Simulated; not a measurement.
ZnAg: relaxation

input.yaml:

```yaml
crystal:
  lattice:
    - [4.370984, 0.0, 0.0]
    - [0.0, 4.370984, 0.0]
    - [0.0, 0.0, 3.567149]
  atoms:
    - { symbol: Zn, position: [0.0, 0.5, 0.5] }
    - { symbol: Zn, position: [0.5, 0.0, 0.5] }
    - { symbol: Ag, position: [0.0, 0.0, 0.0] }
    - { symbol: Ag, position: [0.5, 0.5, 0.0] }
  symmetry: { tolerance: 0.0003 }
kpoints:
  mp_grid: { grid: [7, 7, 9], shift: [0, 0, 0] }
magnetization:
  spin_polarized: false
scf:
  occupations: { method: fermi_dirac }
  lower_state_search: "off"
hamiltonian:
  pseudopotentials: { kind: paw }
  xc: pbe
basis:
  ecutwfc: 420
  fft_grid_basis: typed
relax:
  max_steps: 60
  cell: { p_target: 0.0 }
  f_tol: 0.03
output:
  forces: true
  stress: true
  eigenvalues: true
  bader: true
  populations: true
  elf: true
  write_potential: true
  volumetric_format: npy
  dos:
    e_range: [-12, 8]
    de: 0.05
    projected: { site_lists: { Ag: [Ag], Zn: [Zn] } }
  write_density: true
checkpoint:
  read: saved_state
```

The command:

```bash
dft run input.yaml --threads 2 --pin off --max-ram 2560MiB --backend cpu --events-out ev --progress --plain --runs-dir out
```

Origin of the cell: a known structure type with other elements, at an estimated volume, so it need not be a known compound.

The smearing width isn't typed, so it takes its default of 0.1 eV.

The saved state is a converged single point of the same cell.

Steps («new basis» is an SCF on plane waves selected anew at the same cell):

```json
{"step": "1", "ΔF (meV/atom)": "0.0", "max force component (eV/Å)": "0.000", "P (GPa)": "-4.16", "volume (Å³)": "68.15", "SCF iterations": "7", "step was": "accepted"}
{"step": "2", "ΔF (meV/atom)": "-10.6", "max force component (eV/Å)": "0.000", "P (GPa)": "2.41", "volume (Å³)": "63.04", "SCF iterations": "7", "step was": "accepted"}
{"step": "3", "ΔF (meV/atom)": "-13.4", "max force component (eV/Å)": "0.000", "P (GPa)": "-0.18", "volume (Å³)": "64.75", "SCF iterations": "6", "step was": "accepted"}
{"step": "4", "ΔF (meV/atom)": "-14.1", "max force component (eV/Å)": "0.000", "P (GPa)": "-0.08", "volume (Å³)": "64.69", "SCF iterations": "4", "step was": "accepted"}
{"step": "5", "ΔF (meV/atom)": "-14.0", "max force component (eV/Å)": "0.000", "P (GPa)": "0.39", "volume (Å³)": "64.48", "SCF iterations": "6", "step was": "rejected"}
{"step": "6", "ΔF (meV/atom)": "-14.6", "max force component (eV/Å)": "0.000", "P (GPa)": "-0.04", "volume (Å³)": "64.71", "SCF iterations": "10", "step was": "accepted"}
{"step": "7", "ΔF (meV/atom)": "-14.7", "max force component (eV/Å)": "0.000", "P (GPa)": "-0.03", "volume (Å³)": "64.68", "SCF iterations": "5", "step was": "accepted"}
{"step": "8", "ΔF (meV/atom)": "-14.7", "max force component (eV/Å)": "0.000", "P (GPa)": "0.00", "volume (Å³)": "64.66", "SCF iterations": "5", "step was": "accepted"}
{"step": "9", "ΔF (meV/atom)": "-14.3", "max force component (eV/Å)": "0.000", "P (GPa)": "0.00", "volume (Å³)": "64.66", "SCF iterations": "7", "step was": "new basis"}
```

Step 1, with forces in eV/Å:

```xyz
4
Lattice="4.371 0.000 0.000 0.000 4.371 0.000 0.000 0.000 3.567" Properties=species:S:1:pos:R:3:forces:R:3 pbc="T T T" step=1
Zn    0.000    2.185    1.784    0.000    0.000    0.000
Zn    2.185    0.000    1.784    0.000    0.000    0.000
Ag    0.000    0.000    0.000    0.000    0.000    0.000
Ag    2.185    2.185    0.000    0.000    0.000    0.000
```

Step 2, with forces in eV/Å:

```xyz
4
Lattice="4.238 0.000 0.000 0.000 4.238 0.000 0.000 0.000 3.511" Properties=species:S:1:pos:R:3:forces:R:3 pbc="T T T" step=2
Zn    0.000    2.119    1.755    0.000    0.000    0.000
Zn    2.119    0.000    1.755    0.000    0.000    0.000
Ag    0.000    0.000    0.000    0.000    0.000    0.000
Ag    2.119    2.119    0.000    0.000    0.000    0.000
```

Step 3, with forces in eV/Å:

```xyz
4
Lattice="4.270 0.000 0.000 0.000 4.270 0.000 0.000 0.000 3.551" Properties=species:S:1:pos:R:3:forces:R:3 pbc="T T T" step=3
Zn    0.000    2.135    1.775    0.000    0.000    0.000
Zn    2.135    0.000    1.775    0.000    0.000    0.000
Ag    0.000    0.000    0.000    0.000    0.000    0.000
Ag    2.135    2.135    0.000    0.000    0.000    0.000
```

Step 9, with forces in eV/Å:

```xyz
4
Lattice="4.218 0.000 0.000 0.000 4.218 0.000 0.000 0.000 3.633" Properties=species:S:1:pos:R:3:forces:R:3 pbc="T T T" step=9
Zn    0.000    2.109    1.817    0.000    0.000    0.000
Zn    2.109    0.000    1.817    0.000    0.000    0.000
Ag    0.000    0.000    0.000    0.000    0.000    0.000
Ag    2.109    2.109    0.000    0.000    0.000    0.000
```

```
Free energy lowered by                                                                 : 14.3 meV/atom
Volume change                                                                          : -5.13 %
Final pressure                                                                         : 0.00 GPa
Relaxation steps listed                                                                : 9
Formation energy (elements under the same functional, gases as molecules, uncorrected) : -0.052 eV/atom
```

Caveats: the relaxation held the start's symmetry, so the end may be a saddle point.

It ran for 88 s on 2 threads of Arm Neoverse N1 (shared host), peak memory 0.42 GiB, from a saved density.
